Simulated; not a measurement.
**Trial structures of Ga2SeS2: starts and ends**

These are results of an electronic-structure code, DFT PBE, scalar-relativistic, plane waves, PAW, not measurements. Settings: cutoff 420 eV, Γ-centred meshes spaced at most about 0.3 Å⁻¹, and about 0.25 Å⁻¹ or finer for metals (2π included), Gaussian smearing. No spin polarisation in the final relaxations.

Each guess was relaxed in cell and atoms at zero pressure, within the symmetry of its start. These are static total energies at zero pressure. Coordination counts S or Se atoms around Ga (for each partner element, those within 1.25 times its shortest distance or 1.15 times the sum of covalent radii, where it is the nearest in units of that sum or under 1.3; a plus sign parts groups by distance over the sum of covalent radii; the shortest distance is added where it exceeds 1.18 times the sum of covalent radii).

```
guess      made from  start group  V start (Å³/atom)  end group  V end (Å³/atom)  coordination at the end  gap on mesh (eV)  E over the lowest end (meV/atom)
    1  CaZn2As2 type        P-3m1               23.2      P-3m1             23.2                     Ga 6                 0                                 0
    2  TbSi2Ru2 type       I4/mmm               22.4     I4/mmm             19.3                     Ga 5                 0                               486
    3    random cell       P6/mmm               26.0     P6/mmm             26.3                   Ga 1+6                 0                               780
    4   BaP2Pd2 type       P4/mmm               22.2     P4/mmm             19.8          Ga 8 from 2.9 Å                 0                               555
    5   Ba2RuN2 type       I4/mmm               24.3          ?                ?                        ?                 ?                                 ?
```

Guess 5 as it starts:

```cif
data_structure
_symmetry_space_group_name_H-M 'P 1'
_symmetry_Int_Tables_number 1
_cell_length_a 7.3456
_cell_length_b 7.3456
_cell_length_c 7.3456
_cell_angle_alpha 146.305
_cell_angle_beta 146.305
_cell_angle_gamma 48.394
_cell_volume 121.47
loop_
_atom_site_label
_atom_site_type_symbol
_atom_site_fract_x
_atom_site_fract_y
_atom_site_fract_z
_atom_site_occupancy
Ga1 Ga 0.13901 0.13901 0.00000 1
Ga2 Ga 0.86099 0.86099 0.00000 1
Se1 Se 0.50000 0.50000 0.00000 1
S1 S 0.63796 0.63796 0.00000 1
S2 S 0.36204 0.36204 0.00000 1
```

Question: Predict the end of this guess and its energy over the lowest end.

Answer: It ends in space group I4/mmm (No. 139), with a = 3.713 Å, c = 15.368 Å, 21.2 Å³/atom and no gap. It lies 0.46 eV/atom over the lowest end, above guess 1 and below guess 2. Counting S or Se atoms around Ga, this end has Ga 5 and the lowest (guess 1) has Ga 6.

```
Ga Se S
1.0
    -1.85662    1.85662    7.68418
     1.85662   -1.85662    7.68418
     1.85662    1.85662   -7.68418
Ga Se S
2 1 2
Direct
  0.15662 0.15662 0.00000
  0.84338 0.84338 0.00000
  0.50000 0.50000 0.00000
  0.66335 0.66335 0.00000
  0.33665 0.33665 0.00000
```

Formation energies are uncorrected and refer to the elements' standard structures at the same level.

Question: Is the lowest end bound against the elements?

Answer: Yes: its formation energy is −0.49 eV/atom. It lies below the elements, which doesn't yet make it stable against other compounds or structures.

No dispersion correction is applied, so the spacing and binding between layers, chains or molecules are poorly described (P-3m1, P6/mmm), and this can change margins and order among such cells. The zero gap of P-3m1 may come from the functional, which often closes small gaps. A magnetic state wasn't ruled out in cells without spin, among them I4/mmm at 21.2 Å³/atom, I4/mmm at 19.3 Å³/atom, P6/mmm. The reference forms of S and Se are held partly by dispersion forces, which this level lacks. Cells relaxed within their symmetry can be saddle points. A lower structure may well exist outside this small set. Some candidate types were left out of the draw beforehand, so a known form may be missing.

Timing: 5 of the runs behind this (PBE cell relaxation; inputs of 5 atoms) took 3.1 to 13 min of wall time each (median 4.5 min), on one thread of Intel Xeon at 2.5 GHz (Skylake/Cascade Lake). Launch command: `dft run input.yaml --threads 1 --pin off --max-ram 2560MiB --backend cpu --events-out ev --progress --plain --runs-dir out`. The hosts were shared with other jobs. The program was a development build.
